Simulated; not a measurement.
WS2 (2H monolayer), relaxed with r2SCAN. The sheet's in-plane cell has a = 3.180 Å, b = 3.180 Å (γ = 120.0°), and its outermost atoms lie 3.12 Å apart along the normal. W has 6 S at 2.41 Å; S has 3 W at 2.41 Å.

```yaml
crystal:
  lattice:
    - [3.18031, 0.00000, 0.00000]
    - [-1.59016, 2.75423, 0.00000]
    - [0.00000, 0.00000, 30.83257]
  atoms:
    - { symbol: W, position: [0.33333, 0.66667, 0.29190] }
    - { symbol: S, position: [0.66667, 0.33333, 0.34248] }
    - { symbol: S, position: [0.66667, 0.33333, 0.24132] }
```
Periodic in the plane only; c spans the vacuum.

5 runs of the program on this cell differ in the functional (and in the settings that go with it). Levels are in eV from each run's valence top; v1 is the last filled band, c1 the first empty one.

Run A, mean stress +1.8 N/m (compression positive):
```
point     v4     v3     v2     v1    c1    c2
    Γ  -4.10  -2.87  -2.87  -0.46  7.95  7.95
    M  -5.62  -4.10  -2.76  -2.00  8.70  9.05
    K  -6.59  -5.51  -4.46   0.00  6.35  9.53
```

Run B, mean stress -1.8 N/m (compression positive):
```
point     v4     v3     v2     v1    c1    c2
    Γ  -2.45  -1.89  -1.89  -0.03  3.63  3.63
    M  -3.92  -2.50  -1.56  -1.12  3.55  4.05
    K  -4.49  -3.72  -2.78   0.00  2.29  4.19
```

Run C, mean stress -1.8 N/m (compression positive):
```
point     v4     v3     v2     v1    c1    c2
    Γ  -2.51  -1.91  -1.91  -0.04  4.33  4.33
    M  -3.98  -2.55  -1.60  -1.16  4.26  4.77
    K  -4.56  -3.78  -2.83   0.00  2.95  4.90
```

Run D, mean stress -3.9 N/m (compression positive):
```
point     v4     v3     v2     v1    c1    c2
    Γ  -2.04  -1.62  -1.62   0.00  2.91  2.91
    M  -3.41  -2.03  -1.22  -0.87  2.83  3.29
    K  -3.81  -3.19  -2.27   0.00  1.79  3.34
```

Run E, mean stress 0.0 N/m (compression positive):
```
point     v4     v3     v2     v1    c1    c2
    Γ  -2.22  -1.78  -1.78   0.00  3.08  3.08
    M  -3.64  -2.25  -1.43  -0.98  3.00  3.46
    K  -4.09  -3.41  -2.51  -0.02  1.90  3.61
```

Task: Match the runs to LDA, r2SCAN, HSE06, PBE0, Hartree-Fock.

Result: A is Hartree-Fock, B is HSE06, C is PBE0, D is LDA, E is r2SCAN. In order of the gap: LDA 1.79, r2SCAN 1.90, HSE06 2.29, PBE0 2.95, Hartree-Fock 6.35 eV. The stress vanishes for r2SCAN, which relaxed the cell.

No spin polarisation and no zero-point or thermal motion.

No spin-orbit coupling is included; it can move band edges with weight on the heavy atoms by tenths of an eV.

The stress of a hybrid is loosely converged in these runs.

The meshes of the hybrids are coarse, so their gaps aren't converged to the digits shown.

Cost: 8 timed runs behind this (inputs of 3 atoms) took 6.9 s to 2.5 min of wall time each (median 43 s), on 4 threads of Arm Neoverse N1. For example: LDA single point, 6.9 s; PBE band structure, 8.2 s; r2SCAN single point, 16 s; PBE relaxation, 45 s; PBE0 single point, 1.8 min; HSE06 single point, 1.8 min. Launch command: `dft run input.yaml --threads 4 --pin off --max-ram 7372MiB --backend cpu --events-out ev --progress --plain --runs-dir out`. The times give a sense of scale, and aren't a controlled comparison. The hosts were shared with other jobs. The program was a development build.
